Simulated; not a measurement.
Method: DFT PBE, scalar-relativistic, plane waves, PAW. Plane waves to 420 eV, an 8×8×12 mesh through Γ for the 8-atom cell and 0.10 eV Gaussian smearing; no spin polarisation.

Formation energies are uncorrected and count from the elements' standard states at the same level.

**Question.** Give a relaxed trial structure of an orthorhombic metal that holds Al and 2 more elements, with a formation energy near −1.08 eV/atom and about 10 Å³ per atom, in a cell of 8 atoms.

**Answer.** ZrAl₃N₄, space group Cmmm (No. 65). Zr has 6 N at 2.20–2.24 Å, 2 Zr at 2.97 Å and 10 Al at 3.00–3.05 Å; Al on a site of symmetry 2/m has 6 N at 2.12–2.13 Å, 8 Al at 2.97–3.05 Å and 4 Zr at 3.00 Å; around Al on a site of symmetry mmm lie 6 N at 2.02–2.03 Å, 10 Al at 2.97–3.00 Å and 2 Zr at 3.05 Å; around N on a site of symmetry 2mm lie 4 Al at 2.02–2.12 Å and 2 Zr at 2.24 Å; 1 more site not described.

```xyz
8
Lattice="3.0518 -4.2292 0.0000 3.0518 4.2292 0.0000 0.0000 0.0000 2.9676" Properties=species:S:1:pos:R:3 pbc="T T T"
Zr    3.0518    0.0000    1.4838
Al    1.5259    2.1146    0.0000
Al    1.5259   -2.1146    0.0000
Al    0.0000    0.0000    1.4838
N     4.7355    0.0000    0.0000
N     1.3681    0.0000    0.0000
N     3.0518   -2.1988    1.4838
N     3.0518    2.1988    1.4838
```

The volume per atom is 9.58 Å³, the density is 4.95 g/cm³ and the energy over the elements is −1.08 eV/atom. The gap on the 8×8×12 mesh of the 8-atom cell is 0 eV (a metal).

It was reached by relaxing an invented guess, and it needn't be the stable form of this composition. Other answers may fit too; this one was computed.

Symmetry constrained the relaxation, so the result can be a saddle point. Another cell of ZrAl3N4 relaxed alike, in P-4m2, lies 89 meV/atom lower, so this cell isn't the stable form at this level.

Wall-clock times with 8 atoms in the input, where recorded: PBE single point (2 runs), 9.6 to 28 s each; PBE cell relaxation (3 runs), 82 s to 6 min each. They ran on one thread of Intel Xeon at 2.5 GHz (Skylake/Cascade Lake). Launch command: `dft run input.yaml --threads 1 --pin off --max-ram 2560MiB --backend cpu --events-out ev --progress --plain --runs-dir out`. Each time covers all that its run computed. The hosts were shared, so the times are rough. The program was a development build.
